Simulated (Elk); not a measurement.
Turning relativity up and down in Sb (fcc type)

```yaml
crystal:
  lattice:
    - [0.00000, 2.41014, 2.41014]
    - [2.41014, 0.00000, 2.41014]
    - [2.41014, 2.41014, 0.00000]
  atoms:
    - { symbol: Sb, position: [0.00000, 0.00000, 0.00000] }
```

This is a prototype cell at a chosen volume, and whether it is the ground state is a separate question.

Level of theory: DFT with PBE, scalar-relativistic, in Elk 11.2.3 (with local patches); a Γ-centred 16×16×16 k mesh, Fermi–Dirac smearing of 0.082 eV, R·Kmax = 7.5, lmax = 8, sphere radii Sb 2.60 bohr, no spin polarisation. all-electron APW+lo with Dirac cores.

Spin–orbit coupling is left out of the bands (the Dirac cores keep it), which matters for the heavy atoms. Elk's basis wasn't converged run by run.

The speed of light is multiplied by the factor in the first column at a fixed cell: 100 is the non-relativistic limit, and factors under 1 make relativity stronger than in nature. Core levels are depths below the Fermi level (valence top where gapped). The bcc partner has the same volume and radius and a 14×14×14 mesh; energies are extrapolated to zero smearing.

| c/c0 | Sb 4s (eV) | Sb 4p splitting (eV) | E(fcc) − E(bcc) (meV/atom) | sphere electrons − Z, Sb |
| --- | --- | --- | --- | --- |
| 0.9 | 147.4 | 10.86 | 83.9 | -2.141 |
| 1 | 144.5 | 8.59 | 90.1 | -2.164 |
| 1.5 | 138.1 | 3.61 | 103.4 | -2.218 |
| 3 | 134.6 | 0.87 | 110.6 | -2.250 |
| 100 | 133.5 | 0.00 | ? | -2.261 |

Task: Give the missing entry: row "100", column "E(fcc) − E(bcc) (meV/atom)".

Result: 112.9.

Task: How does the Sb 4p splitting scale with c?

Result: From c/c0 = 0.9 to 3 it falls from 10.86 to 0.87 eV, a power of c^-2.09. First-order theory gives c^−2; the excess comes from higher orders in (Z/c)², which pull the p1/2 state in.

Run times: 10 timed runs behind this took 14 to 22 s of wall time each (median 17 s), on one thread of Arm Neoverse V2. Launch command: `OMP_NUM_THREADS=1 elk`. The hosts were shared with other jobs, which can slow a run.
